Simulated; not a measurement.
Mg₄S: from a guess to a relaxed structure

Theory: DFT PBE, scalar-relativistic, plane waves, PAW. Cutoff 420 eV, Gaussian smearing, Γ-centred meshes. Cell and atoms relax first on a coarse mesh, the cell is then made exact in the group found at 0.06 to 0.08 Å, and last on a converged mesh; the steps can't lower the symmetry of their start. No spin polarisation.

The guess for Mg₄S was proposed by analogy with related compounds (P-3m1, No. 164). Its size is a guess.

```
CELL_PARAMETERS angstrom
3.40000 0.00000 0.00000
-1.70000 2.94449 0.00000
0.00000 0.00000 9.40000
ATOMIC_POSITIONS crystal
Mg 0.33333 0.66667 0.15000
Mg 0.66667 0.33333 0.85000
Mg 0.66667 0.33333 0.38000
Mg 0.33333 0.66667 0.62000
S 0.00000 0.00000 0.00000
```

Formation energies are uncorrected and refer to the elements' standard structures at the same level.

Question: What does it relax into?

Answer: The symmetry stays P-3m1 (No. 164). The volume per atom grows by 19.6 %, from 18.8 to 22.5 Å³. The shortest distance goes from 2.42 Å (Mg–S) to 2.55 Å (Mg–S). Conventional cell: a = 3.500 Å, c = 10.604 Å. Around Mg on its first site lie 3 S at 2.55 Å and 3 Mg at 3.22 Å; Mg on its second site has 6 Mg at 3.19–3.22 Å and 6 Mg at 3.50 Å; around S lie 6 Mg at 2.55 Å.

Space group P-3m1 (No. 164). a = 3.500 Å, b = 3.500 Å, c = 10.604 Å, α = 90.00°, β = 90.00°, γ = 120.00°
| atom | site | symmetry | x | y | z |
| --- | --- | --- | --- | --- | --- |
| Mg | 2d | 3m. | 0.3333 | 0.6667 | 0.1473 |
| Mg | 2d | 3m. | 0.6667 | 0.3333 | 0.3835 |
| S | 1a | -3m. | 0.0000 | 0.0000 | 0.0000 |

Question: How does it come out in energy, and is it a metal?

Answer:

* Formation energy: −0.43 eV/atom
* Gap on the 12×12×4 mesh of the 5-atom cell: 0 eV (a metal)

The last run used Gaussian smearing of 0.10 eV. The reference form of S is held partly by dispersion forces, which this level lacks. A later test with randomly moved atoms came back to the same energy, though modes that don't fit the test's cell weren't probed. Another cell of the same search, in P-3m1, lies 38 meV/atom lower, so this cell isn't the stable form at this level.

Cost: 3 of the runs behind this (PBE cell relaxation; inputs of 5 to 10 atoms) took 17 s to 3.7 min of wall time each, on one thread of AMD EPYC (Zen 3). Launch command: `dft run input.yaml --threads 1 --pin off --max-ram 2560MiB --backend cpu --events-out ev --progress --plain --runs-dir out`. The hosts were shared with other jobs. The program was a development build.
